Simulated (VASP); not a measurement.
Input of a VASP 6.6.1 run:

Contents of INCAR:

```
SYSTEM = LiF
PREC = Accurate
ENCUT = 520
EDIFF = 1E-6
ISMEAR = 0
SIGMA = 0.03
LREAL = .FALSE.
LASPH = .TRUE.
NELM = 80
ALGO = Normal
ISIF = 2
LWAVE = .FALSE.
LCHARG = .TRUE.
LDIPOL = .TRUE.
IDIPOL = 3
DIPOL = 0.5 0.5 0.500
GGA = PE
LVHAR = .TRUE.
LVACPOTAV = .TRUE.
KPAR = 2
```

File KPOINTS:

```
Automatic mesh
0
G
  9 9 1
  0 0 0
```

The input POSCAR:

```
LiF                                     
1.0
    2.8425693000      0.0000000000      0.0000000000
    0.0000000000      2.8425693000      0.0000000000
    0.0000000000      0.0000000000     20.0300000000
  Li              F             
     4     4
Direct
     1.0000000000000000    0.0000000000000000    0.3485510023684354
     0.5000000000000000    0.5000000000000000    0.4482017725034020
     0.0000000000000000    0.0000000000000000    0.5517982274965979
     0.5000000000000000    0.5000000000000000    0.6514489976315645
     0.5000000000000000    0.5000000000000000    0.3451621236930478
     0.0000000000000000    0.0000000000000000    0.4488280131580819
     0.5000000000000000    0.5000000000000000    0.5511719868419183
     1.0000000000000000    1.0000000000000000    0.6548378763069521
```

Potentials or basis: VASP PAW PBE potentials, release 64 (Li_sv, F).

Command:

```sh
$ cat potpaw_PBE.64/Li_sv/POTCAR potpaw_PBE.64/F/POTCAR > POTCAR
$ mpirun -np 2 vasp_std > vasp.out
```

**Question.** What does it give for the ionisation potential of the upper face?

**Answer.** 7.67 eV.

**Question.** Estimate the band gap on the k mesh.

**Answer.** 6.85 eV, indirect (least direct gap 6.98 eV).

**Question.** What does it give for the largest force?

**Answer.** 0.007 eV/Å.

Forces in eV/Å, atoms in the order of the input:
```
Li   0.000  0.000 -0.006
Li   0.000  0.000 -0.004
Li   0.000  0.000  0.004
Li   0.000  0.000  0.006
F    0.000  0.000  0.007
F    0.000  0.000  0.003
F    0.000  0.000 -0.003
F    0.000  0.000 -0.007
```

Run time: the VASP run behind this took 64 s (wall time) on 2 MPI ranks of Intel Xeon Platinum 8259CL (Skylake/Cascade Lake). The host was shared, so the time is rough.
